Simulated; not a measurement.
Computed with an electronic-structure code, DFT PBE, scalar-relativistic, plane waves, PAW. Settings: cutoff 420 eV, Γ-centred meshes spaced at most about 0.3 Å⁻¹ (2π included), Gaussian smearing. No spin polarisation.

All energies are static (0 K, no zero-point motion).

Two forms of Mg2CdSe3 were relaxed alike.

A.

```xyz
6
Lattice="4.2910 0.0000 0.0000 -2.1455 3.7161 0.0000 0.0000 0.0000 10.4817" Properties=species:S:1:pos:R:3 pbc="T T T"
Mg    2.1455    1.2387    3.5135
Mg    0.0000    2.4774    6.9392
Cd    0.0000    0.0000    0.0237
Se    0.0000    0.0000    2.7005
Se    2.1455    1.2387    6.1132
Se    0.0000    2.4774    9.5345
```

B.

```xyz
6
Lattice="-1.9777 1.9777 8.4025 1.9777 -1.9777 8.4025 1.9777 1.9777 -8.4025" Properties=species:S:1:pos:R:3 pbc="T T T"
Mg    0.0000    0.0000   11.2071
Mg    0.0000    0.0000    5.5978
Cd    0.0000    0.0000    0.0000
Se    0.0000    0.0000   13.9553
Se    0.0000    0.0000    8.4025
Se    0.0000    0.0000    2.8496
```

Question: Which would you expect to be lower, and how large is the difference?

Answer: A is lower, by 70 meV/atom. A has Mg and Cd ordered on zinc blende sites, space group P3m1 (No. 156), 27.9 Å³/atom and a gap of 1.49 eV on its mesh; B has Mg and Cd ordered on rock salt sites, space group I4/mmm (No. 139), 21.9 Å³/atom and a gap of 0.60 eV. Counting Se atoms around Cd and Mg (those within 1.25 times the shortest such distance or 1.15 times the sum of covalent radii, 1.27 where that leaves under three), A has Mg 4, Cd 4 and B has Mg 6, Cd 6. The lower one is the more open, so pressure narrows the difference. Both come from invented guesses.

Kohn–Sham gaps at this level usually fall short of measured ones. Cells relaxed within their symmetry can be saddle points.
